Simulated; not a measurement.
All numbers below come from DFT PBE, scalar-relativistic, plane waves, PAW. All cells share a 420 eV cutoff and Γ-centred k meshes spaced at most about 0.3 Å⁻¹ (about 0.25 or finer for metals, 2π included). No spin polarisation in the final relaxations.

These are static total energies at zero pressure.

Compare these two cells of GaSnB, each relaxed at this level.

1.

```
CELL_PARAMETERS angstrom
3.74251 0.00000 0.00000
0.00000 3.74251 0.00000
0.00000 0.00000 3.96868
ATOMIC_POSITIONS crystal
Ga 0.50000 0.50000 0.50000
Sn 0.00000 0.00000 0.00000
B 0.50000 0.50000 0.00000
```

2.

```
CELL_PARAMETERS angstrom
3.87687 0.00000 0.00000
-1.93844 3.35747 0.00000
0.00000 0.00000 4.81058
ATOMIC_POSITIONS crystal
Ga 0.66667 0.33333 0.50000
Sn 0.00000 0.00000 0.00000
B 0.33333 0.66667 0.00000
```

Question: Which is lower in energy, and by how much?

Answer: Cell 1 is lower, by 77 meV/atom. Cell 1 has space group P4/mmm (No. 123), 18.5 Å³/atom and no gap on its mesh; cell 2 has space group P-6m2 (No. 187), 20.9 Å³/atom and no gap. Counting B atoms around Ga and Sn (those within 1.25 times the shortest such distance or 1.15 times the sum of covalent radii; the shortest distance is added where it is long for a bond), cell 1 has Ga 2, Sn 4 from 2.6 Å and cell 2 has Ga 6 from 3.3 Å, Sn 3. The denser one is the lower, and pressure would at first widen the difference. Even the lower one lies +0.62 eV/atom against the reference forms of the elements (uncorrected), so neither is stable at this level. Both come from invented guesses. A third cell relaxed alike, in P4/nmm, lies 61 meV/atom below the lower of the two.

Cells relaxed within their symmetry can be saddle points.

Time and hardware: 3 of the runs behind this (PBE cell relaxation; inputs of 3 to 6 atoms) needed 67 s to 16 min of wall time each, on one thread of Arm Neoverse V1. Launch command: `dft run input.yaml --threads 1 --pin off --max-ram 2560MiB --backend cpu --events-out ev --progress --plain --runs-dir out`. The hosts were shared, and the program was a development build.
